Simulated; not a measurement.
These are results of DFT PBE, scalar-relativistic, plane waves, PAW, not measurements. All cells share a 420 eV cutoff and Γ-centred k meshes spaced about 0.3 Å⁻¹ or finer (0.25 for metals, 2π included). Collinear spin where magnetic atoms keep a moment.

These are static total energies at zero pressure.

Two forms of NbVTe4 were relaxed alike.

A. (ferromagnetic moments up to 1.3 μB)

```
Nb V Te
1.0
     6.35379    0.00000    0.00000
     0.00000    3.65966    0.00000
    -0.02964    0.00000    7.36725
Nb V Te
1 1 4
Direct
  0.00000 0.00000 0.00000
  0.50000 0.50000 0.00000
  0.17383 0.50000 0.75395
  0.82617 0.50000 0.24605
  0.65763 0.00000 0.76126
  0.34236 0.00000 0.23875
```

B. (ferromagnetic moments up to 1.1 μB)

```
Nb V Te
1.0
     3.66163    0.00000    0.00000
    -1.83081    3.17106    0.00000
     0.00000    0.00000   14.58533
Nb V Te
1 1 4
Direct
  0.00000 0.00000 0.00000
  0.00000 0.00000 0.50000
  0.66667 0.33333 0.87292
  0.66667 0.33333 0.38307
  0.33333 0.66667 0.61693
  0.33333 0.66667 0.12708
```

Problem. Which placement of the atoms is lower in energy, and by how much?

Solution. They are level within the accuracy (under 1 meV/atom apart). The two share one framework of sites and differ in which element sits where. A has space group P2/m (No. 10), 28.6 Å³/atom and no gap on its mesh; B has space group P-3m1 (No. 164), 28.2 Å³/atom and no gap. Counting Te atoms around Nb and V (those within 1.25 times the shortest such distance or 1.15 times the sum of covalent radii), A and B both have Nb 6, V 6. Both come from trial cells of a structure search.

For metals, differences of a few meV/atom aren't resolved. No dispersion correction is applied, so the spacing and binding between layers, chains or molecules are poorly described (P2/m, P-3m1), and this can change margins and order among such cells. These runs have no spin–orbit coupling, which can matter for Te. Another magnetic order may lie lower. Cells relaxed within their symmetry can be saddle points.

Run times: of two of the runs behind this (PBE cell relaxation; inputs of 6 atoms), the shorter took 2 min of wall time and the longer 6.6 min, on one thread of AMD EPYC 9R45 (Zen 5). Launch command: `dft run input.yaml --threads 1 --pin off --max-ram 2560MiB --backend cpu --events-out ev --progress --plain --runs-dir out`. The hosts were shared, so the times are rough. The program was a development build.
